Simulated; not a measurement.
Molecular dynamics on a 2×2×1 supercell (16 atoms) of ScAlN2 (ordering on wurtzite), relaxed with r2SCAN. Forces come from r2SCAN: a Langevin thermostat at fixed volume, 300 K, steps of 2 fs. Spin polarisation is off, nuclei are classical, and the run is far too short for thermal averages. The structure comes from a prototype and may be hypothetical.

```yaml
crystal:
  lattice:
    - [6.6445952148, 0.0, 0.0]
    - [-3.3222976074, 5.7543882539, 0.0]
    - [0.0, 0.0, 5.1666431235]
  atoms:
    - { symbol: Al, position: [0.1666666667, 0.3333333333, -0.0010057897] }
    - { symbol: Sc, position: [0.3333333333, 0.1666666667, 0.4856997081] }
    - { symbol: "N", position: [0.1666666667, 0.3333333333, 0.3620601101] }
    - { symbol: "N", position: [0.3333333333, 0.1666666667, 0.9032459716] }
    - { symbol: Al, position: [0.1666666667, 0.8333333333, -0.0010057897] }
    - { symbol: Sc, position: [0.3333333333, 0.6666666667, 0.4856997081] }
    - { symbol: "N", position: [0.1666666667, 0.8333333333, 0.3620601101] }
    - { symbol: "N", position: [0.3333333333, 0.6666666667, 0.9032459716] }
    - { symbol: Al, position: [0.6666666667, 0.3333333333, -0.0010057897] }
    - { symbol: Sc, position: [0.8333333333, 0.1666666667, 0.4856997081] }
    - { symbol: "N", position: [0.6666666667, 0.3333333333, 0.3620601101] }
    - { symbol: "N", position: [0.8333333333, 0.1666666667, 0.9032459716] }
    - { symbol: Al, position: [0.6666666667, 0.8333333333, -0.0010057897] }
    - { symbol: Sc, position: [0.8333333333, 0.6666666667, 0.4856997081] }
    - { symbol: "N", position: [0.6666666667, 0.8333333333, 0.3620601101] }
    - { symbol: "N", position: [0.8333333333, 0.6666666667, 0.9032459716] }
kpoints:
  mp_grid: { grid: [3, 3, 4] }
hamiltonian:
  xc: r2scan
scf:
  occupations: { method: fermi_dirac, width: 0.026 }
md:
  ensemble: nvt_langevin
  temperature: 300
  timestep: 2.0
  n_steps: 20
  initial_velocities: maxwell_boltzmann
  seed: 103
```

Command: `dft run input.yaml --threads 4 --pin off --max-ram 3686MiB --backend cpu --events-out ev --progress --plain --runs-dir out`. Wall time 6.6 min on 4 threads of Arm Neoverse N1, with other jobs on the host; peak host memory 1.2 GiB.

Q: How do temperature and energy develop?

A: The temperature starts at 281 K, is lowest at step 6 (137 K, 12 fs) and ends at 184 K. The thermostat hasn't had time to restore it. The atoms start on their lattice sites with kinetic energy alone, so much of it first passes into potential energy. By the last step the atoms have moved 0.09 Å in the root mean square, the drift of the whole cell taken out, 0.14 Å at most.
```csv
step,t (fs),T (K),free energy F from step 0 (meV/atom),kinetic energy (meV/atom),largest force (eV/Å)
0,0,281,0.0,36.4,0.00
1,2,258,1.1,33.4,0.38
2,4,225,4.2,29.1,0.72
3,6,204,8.7,26.4,1.00
4,8,179,13.7,23.1,1.19
5,10,159,18.6,20.5,1.31
6,12,137,22.6,17.7,1.38
7,14,144,25.5,18.6,1.41
8,16,161,27.3,20.8,1.38
9,18,166,27.8,21.5,1.33
10,20,173,27.4,22.4,1.32
11,22,187,26.5,24.1,1.42
12,24,223,25.5,28.8,1.53
13,26,244,25.2,31.6,1.61
14,28,247,25.9,31.9,1.66
15,30,234,27.4,30.2,1.69
16,32,233,29.2,30.2,1.71
17,34,213,30.6,27.5,1.72
18,36,193,31.8,24.9,1.72
19,38,204,32.7,26.3,1.69
20,40,184,33.1,23.7,1.64
```

Positions (Å) and forces (eV/Å) at step 20:
```
Al  -0.084   1.987  -0.003     0.274  -0.324   0.576
Sc   1.548   0.957   2.553     0.651   0.800  -0.182
N   -0.135   1.970   1.934     0.175  -0.778  -0.745
N    1.684   1.071   4.714    -1.344  -0.595  -0.317
Al  -1.607   4.884   0.022    -0.506  -0.089  -0.410
Sc   0.089   3.838   2.503    -1.187   1.125  -0.055
N   -1.646   4.856   1.841     0.804  -0.602   1.098
N    0.003   3.900   4.666     0.078  -0.462   0.004
Al   3.291   1.960   0.061    -0.238   0.421  -0.152
Sc   4.877   0.945   2.589    -0.106   0.322  -1.025
N    3.210   1.967   1.919     0.382  -0.689   0.314
N    4.830   0.944   4.674     1.394   0.473   0.388
Al   1.685   4.807  -0.035     0.034   0.030   0.824
Sc   3.372   3.855   2.564     0.198   0.014  -0.295
N    1.757   4.798   1.854    -0.707   0.358   0.289
N    3.356   3.891   4.706     0.097  -0.003  -0.312
```
